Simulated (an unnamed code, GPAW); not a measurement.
# MgO with GLLB-SC from a Python script

These are simulated results from GPAW 26.7.0, not measurements. The cell was built from a prototype and was relaxed with r2SCAN in plane waves (unnamed code). It may be hypothetical. It is a single sheet, repeated along a and b, with vacuum along c. All runs are without spin polarisation.

The sheet's in-plane cell has a = 3.273 Å, b = 3.273 Å (γ = 120.0°), and its outermost atoms lie 0.00 Å apart along the normal. Mg is surrounded by 3 O at 1.89 Å; O is surrounded by 3 Mg at 1.89 Å.

GLLB-SC is a model potential. Its fundamental gap is the Kohn-Sham gap plus a derivative discontinuity, which the script evaluates at the band edges among the listed k points. Its total energy isn't variational and serves nothing here.

Input script:

```python
import json
from ase import Atoms
from gpaw import GPAW, PW, FermiDirac

atoms = Atoms(['Mg', 'O'],
              cell=[[3.27291, -0.0, 0.0], [-1.636455, 2.834424, 0.0], [0.0, 0.0, 24.6]],
              scaled_positions=[[0.333333, 0.666667, 0.333333], [0.666667, 0.333333, 0.333333]],
              pbc=True)
calc = GPAW(mode=PW(400), xc='GLLBSC', kpts={'size': (6, 6, 1), 'gamma': True},
            occupations=FermiDirac(0.02), maxiter=100, legacy_gpaw=True, txt='gpaw.txt')
atoms.calc = calc
res = {'energy': atoms.get_potential_energy(force_consistent=True)}
res['electrons'] = calc.get_number_of_electrons()
res['k'] = calc.get_ibz_k_points().tolist()
res['levels'] = [calc.get_eigenvalues(kpt=i).tolist() for i in range(len(res['k']))]
points = [[0.0, 0.0, 0.0], [0.5, 0.0, 0.0], [0.333333, 0.333333, 0.0]]
bands = calc.fixed_density(kpts=points, symmetry='off', nbands=round(res['electrons']) // 2 + 6, convergence={'bands': -2}, txt='bands.txt')
res['points'] = [bands.get_eigenvalues(kpt=i).tolist() for i in range(len(points))]
homo, lumo = bands.get_homo_lumo()
potential = calc.hamiltonian.xc.response.calculate_discontinuity_potential(homo, lumo)
res['discontinuity'] = bands.hamiltonian.xc.response.calculate_discontinuity(potential)
json.dump(res, open('results.json', 'w'))
print('free energy (eV):', round(res['energy'], 5))
```

Command: `python run.py`.

The log gpaw.txt, trimmed of paths, versions and times, then the last line on the terminal. An iter line gives the energy in eV and the logarithms of the changes of orbitals (plane waves alone) and density (c: converged):

```
___ ___ ___ _ _ _
 |   |   |_  | | | |

 | | | | | . | | | |

 |__ |  _|___|_____|  26.7.0
 |___|_|

Input parameters:
  kpts: {gamma: True,
         size: (6, 6, 1)}
  maxiter: 100
  mode: {ecut: 400.0,
         name: pw}
  occupations: {fixmagmom: False,
                name: fermi-dirac,
                width: 0.02}
  xc: GLLBSC

System changes: positions, numbers, cell, pbc, initial_charges, initial_magmoms

Initialize ...

species:
  Mg:
    name:    Magnesium
    Z:       12.0
    valence: 10
    core:    2
    charge:  0.0  # [|e|]
    compensation charges:
      type: gauss
      rc: 0.33  # [Å]
      lmax: 2
    cutoffs:
      filter: 1.86  # [Å]
      core: 0.54  # [Å]
    projectors
    | kind |    occ | energy [eV] | rcut [Å] |

    |------|--------|-------------|----------|

    |   2s |  2.000 |     -81.998 |    1.090 |

    |   3s |  2.000 |      -6.877 |    1.090 |

    |   2p |  6.000 |     -48.239 |    1.085 |

    |   3p |  0.000 |      -3.605 |    1.085 |

    |    d |        |       0.000 |    1.037 |

    Using partial waves for Mg as LCAO basis

  O:
    name:    Oxygen
    Z:       8.0
    valence: 6
    core:    2
    charge:  0.0  # [|e|]
    compensation charges:
      type: gauss
      rc: 0.21  # [Å]
      lmax: 2
    cutoffs:
      filter: 1.17  # [Å]
      core: 0.83  # [Å]
    projectors
    | kind |    occ | energy [eV] | rcut [Å] |

    |------|--------|-------------|----------|

    |   2s |  2.000 |     -28.986 |    0.688 |

    |   2p |  4.000 |     -13.358 |    0.598 |

    |    s |        |      -1.774 |    0.688 |

    |    p |        |      13.853 |    0.598 |

    |    d |        |       0.000 |    0.619 |

    Using partial waves for O as LCAO basis

Reference energy: -7470.803941  # eV

Spin-paired calculation

Convergence criteria:
 Maximum [total energy] change in last 3 cyles: 0.0005 eV / valence electron
 Maximum integral of absolute [dens]ity change: 0.0001 electrons / valence electron
 Maximum integral of absolute [eigenst]ate change: 4e-08 eV^2 / valence electron
 Maximum number of scf [iter]ations: 100
 (Square brackets indicate name in SCF output, whereas a 'c' in
 the SCF output indicates the quantity has converged.)

Symmetries present (total): 1

  ( 1  0  0)
  ( 0  1  0)
  ( 0  0  1)

36 k-points: 6 x 6 x 1 Monkhorst-Pack grid + [1/12,1/12,0.000000]
20 k-points in the irreducible part of the Brillouin zone
       k-points in crystal coordinates                weights
   0:     0.00000000    0.00000000    0.00000000          1/36
   1:     0.00000000    0.16666667    0.00000000          2/36
   2:     0.00000000    0.33333333    0.00000000          2/36
   3:     0.00000000    0.50000000    0.00000000          1/36
   4:     0.16666667   -0.33333333    0.00000000          2/36
   5:     0.16666667   -0.16666667    0.00000000          2/36
   6:     0.16666667    0.00000000    0.00000000          2/36
   7:     0.16666667    0.16666667    0.00000000          2/36
   8:     0.16666667    0.33333333    0.00000000          2/36
   9:     0.16666667    0.50000000    0.00000000          2/36
          ...
  19:     0.50000000    0.50000000    0.00000000          1/36

Wave functions: Plane wave expansion
  Cutoff energy: 400.000 eV
  Number of coefficients (min, max): 4122, 4221
  Pulay-stress correction: 0.000000 eV/Ang^3 (de/decut=0.000000)
  Using FFTW library
  ScaLapack parameters: grid=1x1, blocksize=None
  Wavefunction extrapolation:
    Improved wavefunction reuse through dual PAW basis

Occupation numbers: Fermi-Dirac:
  width: 0.0200  # eV

Eigensolver
   Davidson(niter=2)

Densities:
  Coarse grid: 16*16*120 grid
  Fine grid: 32*32*240 grid
  Total Charge: 0.000000

Density mixing:
  Method: separate
  Backend: msr1
  Linear mixing parameter: 0.05
  old densities: 10
  Width of damping distribution: 1.1
  Damping of long wavelength oscillations: 20

Hamiltonian:
  XC and Coulomb potentials evaluated on a 32*32*240 grid
  Using the GLLBSC Exchange-Correlation functional
  External potential:
    NoExternalPotential

XC parameters: GLLBSC functional being used consists of
  -----------------------------------------------------------------------
  | Weight | Module     | Description                                   |

  -----------------------------------------------------------------------
  |  1.000 | SCREENING  | GGA_X_PBE_SOL with 2 nearest neighbor stencil |

  |  1.000 | RESPONSE   | eps=0.0500 eV                                 |

  |  1.000 | XC         | GGA_C_PBE_SOL with 2 nearest neighbor stencil |

  -----------------------------------------------------------------------

Total number of cores used: 1

Number of atoms: 2
Number of atomic orbitals: 12
Number of bands in calculation: 12
Number of valence electrons: 16
Bands to converge: occupied

... initialized

Initializing position-dependent things.

Density initialized from atomic densities
Creating initial wave functions:
  12 bands from LCAO basis set
Positions:
   0 Mg    -0.000002    1.889617    8.199992    ( 0.0000,  0.0000,  0.0000)
   1 O      1.636457    0.944807    8.199992    ( 0.0000,  0.0000,  0.0000)

Unit cell:
           periodic     x           y           z      points  spacing
  1. axis:    yes    3.272910   -0.000000    0.000000    16     0.1772
  2. axis:    yes   -1.636455    2.834424    0.000000    16     0.1772
  3. axis:    yes    0.000000    0.000000   24.600000   120     0.2050

  Lengths:   3.272910   3.272911  24.600000
  Angles:   90.000000  90.000000 119.999993

Effective grid spacing dv^(1/3) = 0.1951

iter:   1   -15.183305
iter:   2   -16.199349   -0.52  -0.87
iter:   3   -17.272625   +0.32  -0.87
iter:   4   -10.865481   +0.36  -0.79
iter:   5   -10.001502   -0.45  -0.96
iter:   6    -9.252892   -1.29  -1.42
iter:   7    -9.507316   -1.22  -1.89
iter:   8    -9.335771   -2.18  -2.52
iter:   9    -9.430371   -2.39  -2.44
iter:  10    -9.431297   -2.81  -3.04
iter:  11    -9.435289c  -3.14  -3.42
iter:  12    -9.429907c  -3.52  -3.48
iter:  13    -9.428642c  -3.74  -4.01c
iter:  14    -9.429710c  -3.96  -4.02c
iter:  15    -9.430007c  -4.18  -4.50c
iter:  16    -9.430158c  -4.39  -4.88c
iter:  17    -9.430128c  -4.61  -5.34c
iter:  18    -9.430030c  -4.80  -5.47c
iter:  19    -9.430129c  -4.97  -5.39c
iter:  20    -9.430087c  -5.15  -5.65c
iter:  21    -9.430123c  -5.31  -5.57c
iter:  22    -9.430145c  -5.48  -5.69c
iter:  23    -9.430115c  -5.67  -5.61c
iter:  24    -9.430116c  -5.83  -5.53c
iter:  25    -9.430110c  -6.01  -5.97c
iter:  26    -9.430116c  -6.19  -6.62c
iter:  27    -9.430113c  -6.38  -6.54c
iter:  28    -9.430114c  -6.56  -6.61c
iter:  29    -9.430115c  -6.72  -6.48c
iter:  30    -9.430115c  -6.91  -6.90c
iter:  31    -9.430115c  -7.09  -6.82c
iter:  32    -9.430116c  -7.28  -7.51c
iter:  33    -9.430116c  -7.47c -7.43c

Converged after 33 iterations.

Energy contributions relative to reference atoms: (reference = -7470.803941)

Kinetic:         +8.770294
Potential:       -3.694077
External:        +0.000000
XC:             -14.291231
Entropy (-ST):   -0.000000
Local:           -0.215101
SIC:             +0.000000
--------------------------
Free energy:     -9.430116
Extrapolated:    -9.430116

GLLBSC response reference energy: -7.37480 eV (from HOMO)

Showing only first 2 kpts
 Kpt  Band  Eigenvalues  Occupancy
  0     6     -7.49973    2.00000
  0     7     -7.49964    2.00000
  0     8     -2.19619    0.00000
  0     9      0.10296    0.00000

  1     6     -7.95061    2.00000
  1     7     -7.53195    2.00000
  1     8     -1.44661    0.00000
  1     9      0.42385    0.00000

Fermi level: -3.15543

Gap: 5.179 eV
Transition (v -> c):
  (s=0, k=14, n=7, [0.33, 0.33, 0.00]) -> (s=0, k=0, n=8, [0.00, 0.00, 0.00])
Direct/indirect transitions are different
Direct gap: 5.303 eV
Transition at: (s=0, k=0, n=7, [0.00, 0.00, 0.00])

free energy (eV): -9.43012
```

The gap in the log is over the mesh alone; results.json adds the listed points. GLLB-SC gives a gap of 8.18 eV (5.179 eV Kohn-Sham over the listed points plus 2.998 eV discontinuity). On the same cell, plane-wave PBE (unnamed code, 12×12×1 k points and the special points) gives a gap of 3.44 eV and r2SCAN a gap of 4.06 eV; on shared hosts these took about 6.8 and 16 core-seconds on the 2-atom cell. Semilocal gaps usually lie below measured ones.
